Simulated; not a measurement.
All numbers below come from DFT PBE, scalar-relativistic, plane waves, PAW. All cells share a 420 eV cutoff and Γ-centred k meshes spaced at most about 0.3 Å⁻¹ (about 0.25 or finer for metals, 2π included). No spin polarisation in the final relaxations.

All energies are static (0 K, no zero-point motion). All come from trial cells, and lower structures may exist.

Problem. These unrelaxed guesses for CaH2Pt are each relaxed within their symmetry. Order them by the energy at which they end, lowest first.
1.

```
CELL_PARAMETERS angstrom
2.86061 0.00000 0.00000
0.00000 2.86061 0.00000
0.00000 0.00000 6.56171
ATOMIC_POSITIONS crystal
Ca 0.50000 0.50000 0.50000
H 0.00000 0.00000 0.76149
H 0.00000 0.00000 0.23851
Pt 0.50000 0.50000 0.00000
```

2.

```
CELL_PARAMETERS angstrom
3.37589 0.00000 0.00000
-1.68795 2.92361 0.00000
0.00000 0.00000 4.64644
ATOMIC_POSITIONS crystal
Ca 0.00000 0.00000 0.50000
H 0.66667 0.33333 0.23634
H 0.66667 0.33333 0.76366
Pt 0.33333 0.66667 0.00000
```

Solution. 2 (ends in P-6m2, 0 meV/atom), 1 (ends in P4/mmm, 288 meV/atom).

Spin–orbit coupling, which can matter for Pt, is left out. With hydrogen, zero-point motion can shift such differences by 10 meV/atom or more. Cells relaxed within their symmetry can be saddle points. Some types were kept out of the candidates beforehand, so the set may lack a known form.

Of two of the runs behind this (PBE cell relaxation; inputs of 4 atoms), the shorter needed 1.9 min of wall time and the longer 3.1 min, on one thread of AMD EPYC (Zen 3). Launch command: `dft run input.yaml --threads 1 --pin off --max-ram 2560MiB --backend cpu --events-out ev --progress --plain --runs-dir out`. The hosts were shared, and the program was a development build.
